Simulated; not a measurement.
**(001) slab of rocksalt LiBr, 24.4 Å thick as cut, bare faces**

PAW, plane waves, no spin–orbit coupling unless named; atoms relaxed with PBEsol, the curve by HSE06. The curve holds the local part of the PAW potentials, so its shape inside matter depends on the files.

```
CELL_PARAMETERS angstrom
2.70566 2.70566 0.00000
-2.70566 2.70566 0.00000
0.00000 0.00000 37.35091
ATOMIC_POSITIONS crystal
Br 0.49924 0.49926 0.17187
Br 0.49939 0.49944 0.31844
Br 0.49965 0.49982 0.46383
Br 0.50009 0.50038 0.60902
Br 0.50037 0.50095 0.75370
Br 0.99926 0.99920 0.24669
Br 0.99949 0.99957 0.39130
Br 0.99988 0.00021 0.53648
Br 0.00016 0.00086 0.68185
Br 0.00040 0.00121 0.82842
Li 0.99964 0.99970 0.17788
Li 0.99975 0.99956 0.31933
Li 0.99974 0.99973 0.46399
Li 0.99967 0.00024 0.60934
Li 0.00024 0.00102 0.75637
Li 0.49944 0.49928 0.24395
Li 0.49968 0.49985 0.39098
Li 0.49970 0.50018 0.53631
Li 0.49981 0.50088 0.68098
Li 0.50024 0.50158 0.82248
```

Planar mean of the electrostatic potential energy along the normal, from the vacuum level:

| z (Å) | v (eV) |
| --- | --- |
| 0.00 | 0.00 |
| 0.30 | 0.00 |
| 0.60 | 0.00 |
| 1.05 | 0.00 |
| 1.34 | 0.00 |
| 1.64 | 0.00 |
| 1.94 | 0.00 |
| 2.39 | 0.00 |
| 2.69 | 0.00 |
| 2.99 | 0.00 |
| 3.29 | 0.00 |
| 3.74 | -0.01 |
| 4.03 | -0.03 |
| 4.33 | -0.07 |
| 4.63 | -0.17 |
| 5.08 | -0.69 |
| 5.38 | -1.71 |
| 5.68 | -4.49 |
| 5.98 | -9.89 |
| 6.42 | -15.48 |
| 6.72 | -14.23 |
| 7.02 | -8.88 |
| 7.32 | -3.76 |
| 7.77 | -1.75 |
| 8.07 | -2.12 |
| 8.37 | -4.05 |
| 8.67 | -9.52 |
| 9.11 | -15.88 |
| 9.41 | -14.57 |
| 9.71 | -9.51 |
| 10.01 | -4.11 |
| 10.46 | -1.54 |
| 10.76 | -1.80 |
| 11.06 | -3.67 |
| 11.35 | -8.88 |
| 11.80 | -15.65 |
| 12.10 | -14.89 |
| 12.40 | -9.93 |
| 12.70 | -4.25 |
| 13.00 | -2.03 |
| 13.45 | -1.80 |
| 13.75 | -3.47 |
| 14.04 | -8.47 |
| 14.34 | -14.06 |
| 14.79 | -15.10 |
| 15.09 | -10.38 |
| 15.39 | -4.59 |
| 15.69 | -2.09 |
| 16.14 | -1.72 |
| 16.43 | -3.23 |
| 16.73 | -7.95 |
| 17.03 | -13.69 |
| 17.48 | -15.33 |
| 17.78 | -10.88 |
| 18.08 | -4.94 |
| 18.38 | -2.21 |
| 18.82 | -1.68 |
| 19.12 | -3.05 |
| 19.42 | -7.50 |
| 19.72 | -13.37 |
| 20.17 | -15.48 |
| 20.47 | -11.30 |
| 20.77 | -5.29 |
| 21.07 | -2.30 |
| 21.51 | -1.62 |
| 21.81 | -2.86 |
| 22.11 | -7.01 |
| 22.41 | -12.97 |
| 22.86 | -15.66 |
| 23.16 | -11.78 |
| 23.46 | -5.71 |
| 23.76 | -2.45 |
| 24.20 | -1.61 |
| 24.50 | -2.72 |
| 24.80 | -6.57 |
| 25.10 | -12.62 |
| 25.40 | -15.85 |
| 25.85 | -12.10 |
| 26.15 | -6.08 |
| 26.44 | -2.51 |
| 26.74 | -1.51 |
| 27.19 | -2.55 |
| 27.49 | -6.24 |
| 27.79 | -12.14 |
| 28.09 | -15.73 |
| 28.54 | -12.76 |
| 28.83 | -6.68 |
| 29.13 | -2.87 |
| 29.43 | -1.79 |
| 29.88 | -2.58 |
| 30.18 | -5.70 |
| 30.48 | -11.69 |
| 30.78 | -15.41 |
| 31.23 | -12.67 |
| 31.52 | -7.26 |
| 31.82 | -2.79 |
| 32.12 | -1.14 |
| 32.57 | -0.29 |
| 32.87 | -0.11 |
| 33.17 | -0.05 |
| 33.47 | -0.02 |
| 33.91 | 0.00 |
| 34.21 | 0.00 |
| 34.51 | 0.00 |
| 34.81 | 0.00 |
| 35.26 | 0.00 |
| 35.56 | 0.00 |
| 35.86 | 0.00 |
| 36.16 | 0.00 |
| 36.60 | 0.00 |
| 36.90 | 0.00 |
| 37.20 | 0.00 |

Task: How far below the vacuum level do the top filled and the lowest empty level lie, by each functional?

Result: PBEsol: 6.55 and 1.63 eV (gap 4.92 eV, a 6×6×1 mesh); HSE06: 7.32 and 1.18 eV (gap 6.14 eV, a 4×4×1 mesh); r²SCAN: 6.88 and 1.01 eV (gap 5.86 eV, a 4×4×1 mesh). Either level can be a surface state and not a band edge of the crystal.

Wall time of the runs: PBEsol single point (2 atoms), 0.5 s on 7 threads; r2SCAN single point (2 runs, 2 to 20 atoms), 1 to 3 s each on 7 to 8 threads, plus one NVIDIA GB200 GPU for one of the runs; PBEsol relaxation (20 atoms), 5.1 s on one NVIDIA GB200 GPU, with 8 threads; HSE06 single point (2 runs, 2 to 20 atoms), 8.7 s to 2.3 min each on 7 to 8 threads, plus one NVIDIA GB200 GPU for one of the runs. They ran on 7 to 8 threads of Arm Neoverse V2, plus one NVIDIA GB200 GPU for 3 of the runs. Launch command of the longest: `dft run in.yaml --threads 7 --pin off --max-ram 13300MiB --runs-dir r --events-out ev --progress --plain`. Each time covers all that its run computed. The hosts were shared with other jobs. The program was a development build.
